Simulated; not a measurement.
Two states of CaCrF$_{6}$

```
CELL_PARAMETERS angstrom
2.70424 4.67844 0.00237
-2.71360 4.68384 0.00759
-0.00150 -3.11567 4.78249
ATOMIC_POSITIONS crystal
Cr 0.00569 0.99348 0.95758
Ca 0.48561 0.53877 0.48262
F 0.21147 0.59647 0.75348
F 0.94207 0.21939 0.79928
F 0.62741 0.95548 0.78693
F 0.78229 0.34995 0.20549
F 0.11597 0.79850 0.27328
F 0.37707 0.09527 0.26522
```

Single point with r2SCAN, with U_eff = 1.59 eV on Cr d (all-electron-ortho-atomic projectors). Cutoff 500 eV, PAW datasets, 4×4×4 (shifted by 0.5, 0, 0 steps) k mesh, cold filling (width 0.0109 eV). The cell carries a charge of -1 e on a uniform background.

State A: no moments (no spin polarisation). State B: Cr1 up (collinear spin).

Q: Which state is lower, and how do they differ?

A: State B is lower by 435.9 meV an atom at zero smearing.

```tsv
state	free energy (meV/atom)	largest moment in a small sphere (μB)	net moment (μB/cell)	gap on mesh (eV)	pressure (GPa)	largest force (eV/Å)
A	435.9	0.00	0.00	metal	n/a	5.49
B	0.0	2.14	3.00	3.94	n/a	7.54
```

Origin: a strained cell with displaced atoms, so it need not be a known compound. Caveats: an odd or shifted mesh can miss the band edges, so this level's true gap may be smaller; atoms or cell far from equilibrium; charged cell with a uniform background; odd electron count without spin polarisation, so a magnetic state may lie lower; the Fermi level lies in a narrow band between gaps, which spin or distortion may split; the k mesh is coarse if the cell is a metal.

Of two timed runs behind this (inputs of 8 atoms), the shorter took 95 s of wall time and the longer 3.7 min, on one thread (processor not recorded). The program was a development build.
